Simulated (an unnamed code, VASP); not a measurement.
Sb in VASP and in the unnamed code

```
Sb
1.0
     3.23056    0.00000    0.00000
     0.00000    3.10980    0.00000
     0.00000    0.00000   31.36000
Sb
2
Direct
  0.00000 0.00000 0.24638
  0.50000 0.00000 0.32760
```

Alike in both runs: functional PBE; dispersion D3(BJ); k mesh 18 × 18 × 1; occupations gaussian, width 0.1 eV; no spin polarisation.

The unnamed code relaxed the structure, and its values are those at the end. VASP's run is a single point on that final structure, the one shown.

|  | VASP | unnamed code |
| --- | --- | --- |
| version | VASP 6.6.1 | unnamed code |
| potentials or method | VASP PAW PBE potentials, release 64 (Sb) | scalar-relativistic, plane waves, PAW |
| plane-wave cutoff (eV) | 520 | 420 |
| valence electrons in the cell | 10 | 30 |

|  | VASP | unnamed code | unnamed code less VASP |
| --- | --- | --- | --- |
| gap on the k mesh at the Fermi level (eV) | none | none | - |
| rms of the force components (eV/Å) | 0.009 | 0.000 | -0.0084 |

A gap of «none» marks a metal or a gap that the smearing closes. With one functional, cell and mesh, what is left measures potentials, basis and numerics. The two sets of potentials don't hold the same shells in valence.

The runs have no spin-orbit coupling, so splittings on Sb are missing.

Cost of the runs:

- unnamed code: 6.0 min of wall time on 1 thread of an Arm Neoverse V2, started by `dft run input.yaml --threads 1 --pin off --max-ram 2048MiB --backend cpu --events-out ev --progress --plain --runs-dir out`.

Each run was timed once on a host shared with other jobs, which can slow it. The unnamed code's time covers its whole relaxation, of 8 steps. The unnamed code was a development build.
